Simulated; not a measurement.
Level of theory: DFT PBE, scalar-relativistic, plane waves, PAW. Settings: cutoff 420 eV, Γ-centred meshes spaced at most about 0.3 Å⁻¹ (2π included), Gaussian smearing. No spin polarisation.

Each guess is relaxed in cell and atoms at zero pressure, on a coarse mesh first where it starts far from rest and then on a converged one. The steps can't lower the symmetry of the start, but it can rise. Energies are static (0 K, no zero-point motion).

Two unrelaxed guesses for AlB₃As₄:

Guess 1.

```
Al B As
1.0
     5.12047    0.00000    0.00000
     0.00000    5.12047    0.00000
     0.00000    0.00000    5.12047
Al B As
1 3 4
Direct
  0.50000 0.50000 0.50000
  0.00000 0.00000 0.50000
  0.00000 0.50000 0.00000
  0.50000 0.00000 0.00000
  0.75000 0.75000 0.75000
  0.75000 0.25000 0.25000
  0.25000 0.75000 0.25000
  0.25000 0.25000 0.75000
```

Guess 2.

```
Al B As
1.0
    -2.56023    2.56023    5.12047
     2.56023   -2.56023    5.12047
     2.56023    2.56023   -5.12047
Al B As
1 3 4
Direct
  0.50000 0.50000 0.00000
  0.75000 0.25000 0.50000
  0.25000 0.75000 0.50000
  0.00000 0.00000 0.00000
  0.87500 0.37500 0.00000
  0.62500 0.62500 0.50000
  0.37500 0.87500 0.00000
  0.12500 0.12500 0.50000
```

Question: Which guess leads to the lower structure, and by how much?

Answer: Guess 2 ends lower, by 52 meV/atom. Guess 1: P-43m at 16.8 Å³/atom → P-43m at 16.3 Å³/atom; Guess 2: I-42m at 16.8 Å³/atom → I-42m at 16.1 Å³/atom. Counting As atoms around Al and B (those within 1.25 times the shortest such distance or 1.15 times the sum of covalent radii), the end of guess 1 and the end of guess 2 both have Al 4, B 4. End of guess 1. Conventional cell: a = 5.066 Å. Around Al lie 4 As at 2.34 Å; B is surrounded by 4 As at 2.15 Å; around As lie 3 B at 2.15 Å and 1 Al at 2.34 Å. End of guess 2. Conventional cell: a = 5.065 Å, c = 10.056 Å. Al has 4 As at 2.38 Å; B on a site of symmetry -4 has 4 As at 2.15 Å; As has 3 B at 2.10–2.15 Å and 1 Al at 2.38 Å; 1 more site not described.

Ends held by symmetry can be saddle points. Neither end is the lowest form computed: that has Al and B ordered on zinc blende sites, space group P-4m2 (No. 115) and lies 14 meV/atom below the better end. Some structure types and database cells were kept out of the candidates from the start, so a known form may be missing.
